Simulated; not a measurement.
AlB₃As₄, ordered on the zincblende lattice (Amm2) with 8 atoms a cell at its r2SCAN geometry, run in a PAW code at 3 levels of theory. The cell comes from a prototype generator: it can be a known phase or a hypothetical one. No magnetic order is allowed.

The PBE+SOC input:
```yaml
crystal:
  lattice:
    - [3.5309733192, 0.0, 0.0]
    - [0.0, 3.5735555867, 5.0833270768]
    - [0.0, -3.5735555867, 5.0833270768]
  atoms:
    - { symbol: B, position: [0.0, -0.0029240292, -0.0029240292] }
    - { symbol: B, position: [0.5, -0.0037924454, 0.5053134359] }
    - { symbol: B, position: [0.5, 0.5053134359, -0.0037924454] }
    - { symbol: Al, position: [0.0, 0.49908499, 0.49908499] }
    - { symbol: As, position: [0.5, 0.1236615458, 0.1236615458] }
    - { symbol: As, position: [0.0, 0.1000402163, 0.6339851791] }
    - { symbol: As, position: [0.0, 0.6339851791, 0.1000402163] }
    - { symbol: As, position: [0.5, 0.6446311074, 0.6446311074] }
kpoints:
  mp_grid: { grid: [8, 4, 4] }
  band_path:
    path:
      - [0.0, 0.0, 0.0]
      - [0.0, 0.5, 0.5]
      - [0.0, 0.6264493645, 0.3735506355]
      - [0.0, 0.3735506355, -0.3735506355]
      - [0.5, 0.0, 0.0]
      - [0.5, 0.3735506355, -0.3735506355]
      - [0.5, 0.6264493645, 0.3735506355]
      - [0.5, 0.5, 0.5]
      - [0.0, 0.5, 0.0]
    npoints: 1
hamiltonian:
  xc: pbe
scf:
  occupations: { method: fermi_dirac, width: 0.02 }
  n_extra_bands: 12
magnetization:
  noncollinear: true
  spin_orbit: true
output:
  forces: true
  stress: true
  eigenvalues: true
```

Main results, then, where recorded, the levels near the gap in eV from the Fermi energy (columns number the bands from 0), one row a point of the path (Γ, Y, C₀, Σ₀, Z, A₀, E₀, T, S):
```
Crystal: 8 atoms, lattice volume = 128.284 Å³
Symmetry: 4 space group operations + 4 with time reversal
Magnetic group: BNS 38.188 (UNI 286)
```
```
Basis set: ecut = 420 eV, 2497 PW (Γ)
k-points: 35 of 128 (time reversal used)
SCF converged after 9 iterations
Free energy (F): -20429.718321 eV
Fermi energy:    10.157957 eV
--- Forces (eV/Å), atoms counted from 1 ---
  atom   1  B       0.00000      0.00000      0.03083
  atom   2  B       0.00000      0.07603    -0.00793
  atom   3  B       0.00000    -0.07603    -0.00793
  atom   4  Al      0.00000      0.00000    -0.05911
  atom   5  As      0.00000      0.00000      0.01874
  atom   6  As      0.00000    -0.10935    -0.07022
  atom   7  As      0.00000      0.10935    -0.07022
  atom   8  As      0.00000      0.00000      0.16583
--- Stress (GPa, compression-positive) ---
        1.750756       0.000000       0.000000
        0.000000       1.956948       0.000000
        0.000000       0.000000       2.001069
  P = ⅓ Tr σ = 1.9029 GPa (19.029 kbar)
```
```tsv
band_62	band_63	band_64	band_65	band_66	band_67	band_68	band_69	band_70	band_71	band_72	band_73	band_74	band_75	band_76	band_77
-2.332	-2.332	-1.938	-1.938	-0.790	-0.790	-0.586	-0.586	-0.227	-0.227	0.404	0.404	0.679	0.679	0.916	0.916
-3.541	-3.541	-2.870	-2.870	-2.849	-2.849	-2.392	-2.392	-1.157	-1.157	0.783	0.783	0.980	0.980	2.118	2.118
-3.314	-3.258	-3.230	-3.206	-2.725	-2.637	-2.540	-2.530	-0.945	-0.942	1.322	1.337	1.619	1.641	1.744	1.756
-3.314	-3.258	-3.230	-3.206	-2.725	-2.637	-2.540	-2.530	-0.945	-0.942	1.322	1.337	1.619	1.641	1.744	1.756
-5.204	-5.204	-5.130	-5.130	-4.746	-4.746	-2.868	-2.868	-1.941	-1.941	1.952	1.952	2.754	2.754	3.967	3.967
-4.296	-4.218	-3.741	-3.680	-2.796	-2.772	-2.572	-2.534	-2.320	-2.318	0.498	0.507	0.905	0.920	1.276	1.277
-4.296	-4.218	-3.741	-3.680	-2.796	-2.772	-2.572	-2.534	-2.320	-2.318	0.498	0.507	0.905	0.920	1.276	1.277
-4.221	-4.221	-2.793	-2.793	-2.294	-2.294	-2.089	-2.089	-1.796	-1.796	0.227	0.227	0.549	0.549	0.699	0.699
-3.336	-3.336	-2.183	-2.183	-2.022	-2.022	-1.317	-1.317	-0.715	-0.715	1.162	1.162	1.254	1.254	1.447	1.447
```

PBE+SOC gives an indirect gap of 0.45 eV, from Γ to T; the least direct gap is 0.63 eV at Γ.

HSE06. Against the first input these blocks differ (the band path and keys that only write files left aside):
```yaml
kpoints:
  mp_grid: { grid: [4, 4, 4] }
hamiltonian:
  xc: hse06
scf:
  occupations: { method: fixed }
  n_extra_bands: 6
```
(magnetization left out)

```
Basis set: ecut = 420 eV, 2497 PW (Γ)
k-points: 21 of 64 (time reversal used)
Exchange kernel: α = 0.2500, screened, ω = 0.2079 Å⁻¹, Wigner–Seitz truncation, v(0) = 1037.2358 eV·Å³, q-mesh 4×4×4
hybrid outer 1: dexx = +2.187e-2 eV, tail = 1.99e-4 eV
hybrid outer 2: dexx = +1.314e-6 eV, tail = 4.60e-8 eV, Δε = 3.35e-3 eV, ΔF = 1.37e-3 eV/Å
hybrid SCF converged: 2 outer / 13 inner (+5 warm-up)
Free energy (F): -20434.826906 eV
Fermi energy:    9.500164 eV
--- Forces (eV/Å), atoms counted from 1 ---
  atom   1  B       0.00000      0.00000      0.03650
  atom   2  B       0.00000      0.04073      0.01677
  atom   3  B       0.00000    -0.04073      0.01677
  atom   4  Al      0.00000      0.00000      0.01058
  atom   5  As      0.00000      0.00000    -0.01213
  atom   6  As      0.00000    -0.10738    -0.09118
  atom   7  As      0.00000      0.10738    -0.09118
  atom   8  As      0.00000      0.00000      0.11386
--- Stress (GPa, compression-positive) ---
       -0.000314       0.000000       0.000000
        0.000000      -0.930935       0.000000
        0.000000       0.000000      -1.077987
  P = ⅓ Tr σ = -0.6697 GPa (-6.697 kbar)
```
```tsv
band_31	band_32	band_33	band_34	band_35	band_36	band_37	band_38
-2.189	-1.801	-0.398	-0.392	0.000	1.352	1.613	1.976
-3.561	-2.783	-2.762	-2.274	-0.991	1.767	1.928	3.263
-3.189	-3.183	-2.547	-2.432	-0.751	2.353	2.642	2.819
-3.189	-3.183	-2.547	-2.432	-0.751	2.353	2.642	2.819
-5.339	-5.267	-4.831	-2.750	-1.802	3.090	3.834	5.147
-4.317	-3.648	-2.687	-2.442	-2.226	1.431	1.866	2.248
-4.317	-3.648	-2.687	-2.442	-2.226	1.431	1.866	2.248
-4.312	-2.659	-2.155	-1.960	-1.669	1.173	1.472	1.635
-3.311	-1.959	-1.895	-1.079	-0.508	2.224	2.307	2.493
```

HSE06 gives an indirect gap of 1.17 eV, from Γ to T; the least direct gap is 1.35 eV at Γ. The mean pressure at these positions is -0.7 GPa, compression counted positive. (The program warns that its thresholds are loose for a hybrid's stress.)

PBE0. Against the first input these blocks differ (the band path and keys that only write files left aside):
```yaml
kpoints:
  mp_grid: { grid: [4, 4, 4] }
hamiltonian:
  xc: pbe0
scf:
  occupations: { method: fixed }
  n_extra_bands: 6
```
(magnetization left out)

```
Basis set: ecut = 420 eV, 2497 PW (Γ)
k-points: 21 of 64 (time reversal used)
hybrid outer 1: dexx = +3.107e-2 eV, tail = 2.36e-4 eV
hybrid outer 2: dexx = +5.189e-6 eV, tail = 1.20e-7 eV, Δε = 2.81e-3 eV, ΔF = 2.06e-3 eV/Å
hybrid outer 3: dexx = +7.470e-10 eV, tail = 5.18e-10 eV, Δε = 3.42e-5 eV, ΔF = 5.06e-5 eV/Å
hybrid SCF converged: 3 outer / 16 inner (+5 warm-up)
Free energy (F): -20435.004884 eV
Fermi energy:    9.158813 eV
--- Forces (eV/Å), atoms counted from 1 ---
  atom   1  B       0.00000      0.00000      0.03557
  atom   2  B       0.00000      0.04203      0.01512
  atom   3  B       0.00000    -0.04203      0.01512
  atom   4  Al      0.00000      0.00000      0.01421
  atom   5  As      0.00000      0.00000    -0.01001
  atom   6  As      0.00000    -0.10422    -0.08769
  atom   7  As      0.00000      0.10422    -0.08769
  atom   8  As      0.00000      0.00000      0.10537
--- Stress (GPa, compression-positive) ---
       -0.133440       0.000000       0.000000
        0.000000      -1.046650       0.000000
        0.000000       0.000000      -1.188583
  P = ⅓ Tr σ = -0.7896 GPa (-7.896 kbar)
```
```tsv
band_31	band_32	band_33	band_34	band_35	band_36	band_37	band_38
-2.199	-1.822	-0.383	-0.376	0.000	2.033	2.307	2.658
-3.591	-2.819	-2.793	-2.297	-1.018	2.446	2.608	3.969
-3.227	-3.219	-2.579	-2.462	-0.773	3.046	3.335	3.519
-3.227	-3.219	-2.579	-2.462	-0.773	3.046	3.335	3.519
-5.404	-5.336	-4.900	-2.769	-1.820	3.786	4.526	5.867
-4.355	-3.681	-2.719	-2.457	-2.244	2.110	2.551	2.936
-4.355	-3.681	-2.719	-2.457	-2.244	2.110	2.551	2.936
-4.348	-2.673	-2.168	-1.974	-1.681	1.849	2.156	2.313
-3.350	-1.964	-1.915	-1.080	-0.524	2.915	2.996	3.186
```

PBE0 gives an indirect gap of 1.85 eV, from Γ to T; the least direct gap is 2.03 eV at Γ. With the atoms held, the mean pressure is -0.8 GPa (compression positive). The stress of a hybrid is loosely converged here.

The hybrids run on coarser meshes, which limits their stresses and small splittings of levels.

Totals of different functionals, or with and without spin-orbit coupling, can't be compared.

Only the levels marked +SOC include spin-orbit coupling.

Cost: 6 timed runs behind this (inputs of 8 atoms) needed 7.5 s to 1.9 min of wall time each (median 23 s), on 4 threads of Intel Xeon Platinum 8375C (Ice Lake). Among them: PBE band structure, 7.5 s; PBE relaxation, 20 s; r2SCAN relaxation, 21 s; HSE06 single point, 1.8 min; PBE0 single point, 1.9 min. Launch command: `dft run input.yaml --threads 4 --pin off --max-ram 6451MiB --backend cpu --events-out ev --progress --plain --runs-dir out`. This isn't a like-for-like benchmark. The hosts were shared, so the times are rough. The program was a development build.
